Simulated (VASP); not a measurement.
PdS2: single point with r2SCAN

Crystal: PdS2.

```xyz
3
Lattice="3.5141 0.0000 0.0000 -1.7570 3.0433 0.0000 0.0000 0.0000 5.6689" Properties=species:S:1:pos:R:3 pbc="T T T"
Pd    0.0000    0.0000    0.0000
S     0.0000    2.0288    1.4286
S     1.7570    1.0144    4.2403
```

The cell comes from a database or a generator and needn't be the stable form of this composition.

```
Program             : VASP 6.6.1
Task                : single point
Functional          : r2SCAN
Potentials or basis : VASP PAW PBE potentials, release 64 (Pd, S)
Cutoff              : 520 eV
k mesh              : 6 × 6 × 4
Occupations         : gaussian, width 0.05 eV
Spin                : collinear spin, zero start
Starting moments    : [0.0, 0.0, 0.0] μB
```

- Pressure: -8.7 GPa
- Largest force: 1.634 eV/Å
- Band gap on the k mesh: 0.36 eV, indirect (least direct gap 1.05 eV)
- Net moment: 0.00 μB per cell
- Valence electrons inside the program's atomic spheres: Pd 9.33; S 3.60

Forces in eV/Å, atoms in the order of the input:
```
Pd   0.000  0.000  0.000
S    0.000  0.000 -1.634
S    0.000  0.000  1.634
```

Stress tensor (GPa, compression positive):
```
 -6.80   0.00   0.00
  0.00  -6.80   0.00
  0.00   0.00 -12.37
```

Levels at points of the mesh, in eV from the valence-band top:
Spin up:
```tsv
k point	band 8	band 9	band 10	band 11	band 12	band 13	band 14	band 15
(0.00, 0.00, 0.00)	-2.26	-0.20	-0.20	0.00	1.64	1.64	6.51	6.54
(0.50, 0.00, 0.00)	-2.72	-2.67	-1.86	-1.85	1.15	1.81	6.52	7.34
(0.00, 0.00, 0.50)	-2.40	-1.26	-0.40	-0.40	1.95	1.95	7.07	8.03
(0.50, 0.00, 0.50)	-2.67	-2.04	-1.48	-1.30	1.24	1.65	6.12	6.37
```
Spin down:
```
           k point  band 8  band 9  band 10  band 11  band 12  band 13  band 14  band 15
(0.00, 0.00, 0.00)   -2.26   -0.20    -0.20     0.00     1.64     1.64     6.51     6.54
(0.50, 0.00, 0.00)   -2.72   -2.67    -1.86    -1.85     1.15     1.81     6.52     7.34
(0.00, 0.00, 0.50)   -2.40   -1.26    -0.40    -0.40     1.95     1.95     7.07     8.03
(0.50, 0.00, 0.50)   -2.67   -2.04    -1.48    -1.30     1.24     1.65     6.12     6.37
```

Wall time 110 s on 1 thread of Intel(R) Xeon(R) Platinum 8488C (Sapphire Rapids), on a shared host, peak memory 0.23 GiB.

Caveat: the PAW data sets were made with another functional, which shifts forces and pressure a little. A k mesh can miss the band edges.
